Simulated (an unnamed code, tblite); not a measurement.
## A script for CsSnF$_{3}$ (GFN1-xTB)

These are simulated results from tblite 0.8.0, not measurements. The cell was built from a prototype and was relaxed with r2SCAN in plane waves (unnamed code). It may be hypothetical. All runs are without spin polarisation.

The symmetry is Pm-3m (No. 221, cubic); conventional cell a = 4.734 Å, 21.22 Å³ an atom. Cs has 12 F at 3.35 Å; Sn has 6 F at 2.37 Å; F has 2 Sn at 2.37 Å and 4 Cs at 3.35 Å.

tblite solves periodic systems at the zone centre alone, so the script builds a cluster of 2×2×2 conventional cells (40 atoms), which folds in a coarse mesh of k points.

The script, run.py:

```python
import json
from ase import Atoms
from ase.build import make_supercell
from ase.units import Bohr, GPa, Hartree
from tblite.interface import Calculator

atoms = Atoms(['Cs', 'Sn', 'F', 'F', 'F'],
              cell=[[4.7344652, 0.0, 0.0], [0.0, 4.7344652, 0.0], [0.0, 0.0, 4.7344652]],
              scaled_positions=[[0.0, 0.0, 0.0], [0.5, 0.5, 0.5], [0.5, 0.5, 0.0], [0.5, 0.0, 0.5], [0.0, 0.5, 0.5]],
              pbc=True)
cluster = make_supercell(atoms, [[2, 0, 0], [0, 2, 0], [0, 0, 2]])
calc = Calculator('GFN1-xTB', cluster.numbers, cluster.positions / Bohr, lattice=cluster.cell[:] / Bohr, periodic=cluster.pbc)
calc.set('temperature', 0.02 / Hartree)
calc.set('max-iter', 150)
res = calc.singlepoint()
levels = res.get('orbital-energies') * Hartree
nv = round(res.get('orbital-occupations').sum() / 2)
cells = len(cluster) // len(atoms)
out = {'energy_per_cell': res.get('energy') * Hartree / cells, 'homo': levels[nv - 1], 'lumo': levels[nv],
       'stress': (-res.get('virial') * Hartree / cluster.get_volume() / GPa).tolist(), 'charges': res.get('charges')[:len(atoms)].tolist(), 'electrons': 2 * nv / cells}
json.dump(out, open('results.json', 'w'))
for key, value in out.items():
    print(key, value)
```

Command: `python run.py`.

The log:

```
------------------------------------------------------------
  cycle        total energy    energy error   density error
------------------------------------------------------------
      1     -146.0778358526  -1.4595949E+02   7.4963612E-01
      2      684.0731972392   8.3015103E+02   9.9020432E-01
      3      98.30644197235  -5.8576676E+02   7.0884281E-01
      4      11.27681127532  -8.7029631E+01   4.7245324E-01
      5     -149.1716916401  -1.6044850E+02   3.2731077E-01
      6     -88.15793438207   6.1013757E+01   3.2107554E-01
      7     -83.12264690084   5.0352875E+00   3.1301619E-01
      8     -85.38113919535  -2.2584923E+00   2.9075612E-01
      9     -111.4116190421  -2.6030480E+01   2.1413970E-01
     10     -116.1553802423  -4.7437612E+00   2.0110913E-01
     11     -146.8106979811  -3.0655318E+01   6.2005937E-02
     12     -148.2317050250  -1.4210070E+00   4.1777133E-02
     13     -149.5251309000  -1.2934259E+00   2.4874070E-02
     14     -149.5221832053   2.9476947E-03   2.5393388E-02
     15     -149.5319054715  -9.7222662E-03   9.1334502E-03
     16     -149.5204693457   1.1436126E-02   6.3282793E-03
     17     -149.5264259063  -5.9565606E-03   3.8524205E-03
     18     -149.5353859127  -8.9600064E-03   1.4077134E-03
     19     -149.5351657540   2.2015869E-04   1.1608715E-03
     20     -149.5360375846  -8.7183060E-04   4.6439555E-04
     21     -149.5362146512  -1.7706669E-04   4.3029245E-05
     22     -149.5362154230  -7.7177222E-07   2.2452161E-05
     23     -149.5362156347  -2.1168469E-07   1.7427361E-05
------------------------------------------------------------

energy_per_cell -508.6359610323698
homo 54.367012776312784
lumo 60.43603296279469
stress [[-12.3128804219698, -0.001919253964410853, -0.0019192539645068105], [-0.0019192539644107942, -12.312880421969918, -0.001919253964360017], [-0.001919253964506782, -0.0019192539643600242, -12.312880421969961]]
charges [0.7336880439839544, 0.9992860486534996, -0.5768192038397095, -0.576819203839666, -0.5768192038397517]
electrons 26.0
```

The cycle table is in hartree for the whole cluster, and the lines after it are in eV (the energy for one cell). The printed stress is in GPa and positive in compression, and the pressure is its mean diagonal.

GFN1-xTB gives a gap of 6.07 eV. On the same cell, plane-wave PBE (unnamed code, 6×6×6 k points and the special points) gives a gap of 1.53 eV and r2SCAN a gap of 1.77 eV; on shared hosts these took about 4.7 and 12 core-seconds on the 5-atom cell. Spin-orbit coupling, left out in all these runs, can cut or reorder the gap by tenths of an eV, up to about 1 eV with Pb or Bi. xTB was fitted to molecules, so gaps, charges and pressures of solids can be far off, and the gap also depends on the size of the cluster.

The same script was run on cells scaled at fixed shape and fractional coordinates:

```tsv
volume (Å³/atom)	energy (meV/atom)	pressure (GPa, positive in compression)	gap (eV)
18.68	-159.4	-7.25	6.74
19.95	-89.7	-10.15	6.40
21.22	0.0	-12.31	6.07
22.50	104.4	-13.89	5.76
23.77	218.8	-14.85	5.46
```

The minimum lies beyond the smallest of these volumes.

xTB was fitted mostly to molecules, and a small cluster samples few k points, so gaps, pressures and kinks along a curve can be far from a solid's.

Spin-orbit coupling is left out.
